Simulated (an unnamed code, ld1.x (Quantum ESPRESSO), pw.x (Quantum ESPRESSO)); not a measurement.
titanium: does the TM potential hold in the solid?

titanium, norm-conserving Troullier–Martins (Kleinman–Bylander form), made with ld1.x (Quantum ESPRESSO) 7.5 (PBE, scalar-relativistic). Core [Ar], reference 3d2 4s2 4p0. Waves: 4s (bound): rc 2.75 bohr; 4p (bound, empty): rc 2.90 bohr; 3d (bound): rc 2.05 bohr. Local part: all-electron potential smoothed inside 2.20 bohr (lloc = -2). Core correction: a·sin(br)/r model core inside 1.45 bohr.

Crystal test: fcc Ti in pw.x 7.5, no spin, 14³ k-points, Fermi–Dirac smearing 0.01 Ry, cutoffs 75/300 Ry. The reference is all-electron LAPW (unnamed code) with the same functional, mesh and smearing; V0 and B0 come from Birch–Murnaghan fits to the pressures at five volumes. Errors are pseudo minus all-electron; Δ is the rms difference of the E(V) curves that follow from these fits, minima aligned, over ±6 % about the mean V0. Mesh and smearing are coarse, so the numbers serve the comparison and aren't converged zero-temperature values; the lattice is a test structure that the element need not adopt.

All-electron: a0 = 4.119 Å (V0 = 17.47 Å³/atom), B0 = 106.1 GPa.

Task: How far does the potential miss the all-electron equation of state?

Result: mean pressure error (GPa): -0.40; a0 (Å): 4.113; a0 error (%): -0.13; B0 error (%): +1.8; Δ (meV/atom): 1.5. The largest radius (2.90 bohr) exceeds half the bond length (2.75 bohr), so the spheres overlap, which is one possible source of error among others.

| V (Å³/atom) | P all-electron (GPa) | P pseudo (GPa) |
| --- | --- | --- |
| 16.608 | 5.83 | 5.47 |
| 17.045 | 2.70 | 2.31 |
| 17.482 | -0.10 | -0.50 |
| 17.919 | -2.60 | -3.01 |
| 18.356 | -4.83 | -5.25 |

Task: At the middle volume, how do free energy and pressure move when the wave cutoff is lowered (ecutrho kept at four times it)?

Result:

```csv
cutoff (Ry),shift of F (meV/atom),shift of P (GPa)
34,+2309.5,-73.33
45,+287.8,-16.83
60,+4.2,-0.52
```

The run at the middle volume (104 k-points, 7 iterations) took about 9.4 s on one core of a shared host (Neoverse-V1, 32 threads, 247 GiB, load 26).
